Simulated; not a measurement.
A plane-wave run on LaCoAsO

Input file of the program:

```yaml
crystal:
  lattice:
    - [4.008467, 0.0, 0.0]
    - [0.0, 4.008467, 0.0]
    - [0.0, 0.0, 8.682713]
  atoms:
    - { symbol: La, position: [0.25, 0.25, 0.14154] }
    - { symbol: La, position: [0.75, 0.75, 0.85846] }
    - { symbol: Co, position: [0.75, 0.25, 0.5] }
    - { symbol: Co, position: [0.25, 0.75, 0.5] }
    - { symbol: As, position: [0.25, 0.25, 0.6512] }
    - { symbol: As, position: [0.75, 0.75, 0.3488] }
    - { symbol: O, position: [0.75, 0.25, 0.0] }
    - { symbol: O, position: [0.25, 0.75, 0.0] }
  symmetry: { tolerance: 0.0003 }
kpoints:
  mp_grid: { grid: [8, 8, 4], shift: [0, 0, 0] }
  band_path:
    path:
      - [0.0, 0.0, 0.0]
      - [0.0, 0.5, 0.0]
      - [0.5, 0.5, 0.0]
      - [0.0, 0.0, 0.0]
      - [0.0, 0.0, 0.5]
      - [0.0, 0.5, 0.5]
      - [0.5, 0.5, 0.5]
      - [0.0, 0.0, 0.5]
    npoints: 7
magnetization:
  spin_polarized: false
scf:
  occupations: { method: fermi_dirac, width: 0.0416 }
  lower_state_search: "off"
  max_iter: 200
hamiltonian:
  pseudopotentials: { kind: paw }
  xc: r2scan
basis:
  ecutwfc: 500
  fft_grid_basis: typed
output:
  forces: true
  stress: true
  eigenvalues: true
  bader: true
  populations: true
  elf: true
  write_potential: true
  volumetric_format: npy
  dos:
    e_range: [-12, 8]
    de: 0.05
    projected: { site_lists: { As: [As], Co: [Co], La: [La], O: [O] } }
checkpoint:
  read: saved_state
```

The saved state is an earlier solution for the same cell, perhaps on another mesh. 

Output (shortened):

```
La: projections on atomic orbitals take those of the free atom [Kr 4d10] 4f0 5s2 5p6 5d1 6s2, of charge +0.00 (hamiltonian.pseudopotentials.projection_atoms); the dataset's partial waves leave at most 1.9e-5 of an orbital's norm unspanned inside its sphere
Pseudopotentials: kind: paw
Pseudopotential: La, paw, valence charge 11, recommended cutoff 500 eV (meta_gga), La.paw
Pseudopotential: Co, paw, valence charge 17, recommended cutoff 500 eV (meta_gga), Co.paw
Pseudopotential: As, paw, valence charge 15, recommended cutoff 500 eV (meta_gga), As.paw
Pseudopotential: O, paw, valence charge 6, recommended cutoff 500 eV (meta_gga), O.paw
Functional definition: r2SCAN
  exchange = r2scan_x(k0 = k0, k1 = k1, a1 = a1)
  correlation = r2scan_c
Crystal: 8 atoms, lattice volume = 139.512 Å³
Basis set: ecut = 500 eV, 3583 PW (Γ), exchange–correlation on 120×120×256 points (64 copies of the dense FFT grid, shifted against one another)
Bands: 59, of which v1, the nominal top of the filled ones, is band 49 counted from 1 (48 counted from 0)
Symmetry: 16 space group operations
Space group: P4/nmm (ITA 129), of the structure as read, at distance tolerance 1.6e-3 Å
k-points: 45 of 256
Initial density: read from a saved state, or passed on in memory by an earlier SCF of this step, an earlier step, the calling program or the single point that the run made first
Functional: x = r2scan, c = r2scan; τ floored in thin density (d = 2e-4 eV/Å³)
SCF iter   1: F=-33668.8554 eV  Δρ=8.88e-3  dr2=1.18e-1  dr2_τ=2.01e-2
SCF iter   2: F=-33668.7892 eV  Δρ=1.41e-2  dr2=1.91e-1  dr2_τ=1.73e-3
SCF iter   3: F=-33668.9437 eV  Δρ=3.97e-3  dr2=1.29e-2  dr2_τ=2.35e-3  defer=63
SCF iter   4: F=-33668.9516 eV  Δρ=4.68e-4  dr2=2.24e-3  dr2_τ=6.27e-5  defer=63
SCF iter   5: F=-33668.9527 eV  Δρ=5.00e-4  dr2=9.21e-4  dr2_τ=3.54e-5  defer=63
SCF iter   6: F=-33668.9527 eV  Δρ=3.90e-4  dr2=6.44e-4  dr2_τ=9.96e-6  defer=63
SCF iter   7: F=-33668.9527 eV  Δρ=6.52e-4  dr2=6.32e-4  dr2_τ=4.77e-6  defer=63
SCF iter   8: F=-33668.9532 eV  Δρ=1.18e-4  dr2=1.91e-5  dr2_τ=3.23e-7  defer=63
SCF iter   9: F=-33668.9532 eV  Δρ=1.34e-4  dr2=2.32e-5  dr2_τ=2.84e-7  defer=76
SCF iter  10: F=-33668.9532 eV  Δρ=1.26e-5  dr2=2.19e-7  dr2_τ=7.15e-9  defer=81
SCF iter  11: F=-33668.9532 eV  Δρ=1.63e-5  dr2=2.41e-7  dr2_τ=9.17e-9
SCF iter  12: F=-33668.9532 eV  Δρ=3.12e-6  dr2=1.33e-8  dr2_τ=1.73e-10
Free energy (F): -33668.9532 eV
Harris-Foulkes:  -33668.9532 eV  (|F-HF|=7.81e-9)
Internal energy: -33668.9107 eV  (E = F + TS)
E sigma→0 (E₀):  -33668.9319 eV
Entropy (-TS):   -0.0426 eV (-5.321 meV/atom)
Fermi energy:    12.9114 eV
--- Per-component energies (eV) ---
  E_band       = -1155.9742
  E_kinetic    = 1856.4115
  E_local      = -14938.6702  (includes V_loc(G=0)·N_el)
  E_nonlocal   = -130.5137
  E_hartree    = 6971.2639
  E_xc         = -876.4077
  E_vxc        = -1162.6977  (∫ρ·V_xc dr)
  E_paw        = -17947.8042  (= ΣΔE_a)
  E_vpaw       = -791.0427  (= ΣTr[D̂ρ^β])
  E_aug_tail   = 0.0021  (compensation charges beyond the density's cutoff)
  E_vtau       = 67.9983  (kinetic-family band-sum trace: ∫τ·v_τ [+ j·A + Jᵃ·Aᵃ] dr)
  E_ewald      = -8599.7602
  E_core_change = -3.4321  (= ΣΔE_core)
  E_smearing   = -0.0426  (= −TS)
--- Forces (eV/Å), atoms counted from 1 ---
  atom   1  La     0.0000     0.0000     0.3959
  atom   2  La     0.0000     0.0000    -0.3959
  atom   3  Co     0.0000     0.0000     0.0000
  atom   4  Co     0.0000     0.0000     0.0000
  atom   5  As     0.0000     0.0000    -1.4845
  atom   6  As     0.0000     0.0000     1.4845
  atom   7  O      0.0000     0.0000     0.0000
  atom   8  O      0.0000     0.0000     0.0000
--- Stress (GPa, compression-positive) ---
       -2.3848       0.0000       0.0000
        0.0000      -2.3848       0.0000
        0.0000       0.0000      -3.0242
  P = ⅓ Tr σ = -2.5979 GPa (-25.979 kbar)
```

Origin: a known structure type with other elements, at an estimated volume, so it need not be a known compound. Caveats: no spin polarisation, so a magnetic state may lie lower; f levels without a U or exact exchange are poorly placed.

Cost: the run behind this (8 atoms in its input) took 3.3 min on one thread (processor not recorded). The program was a development build.
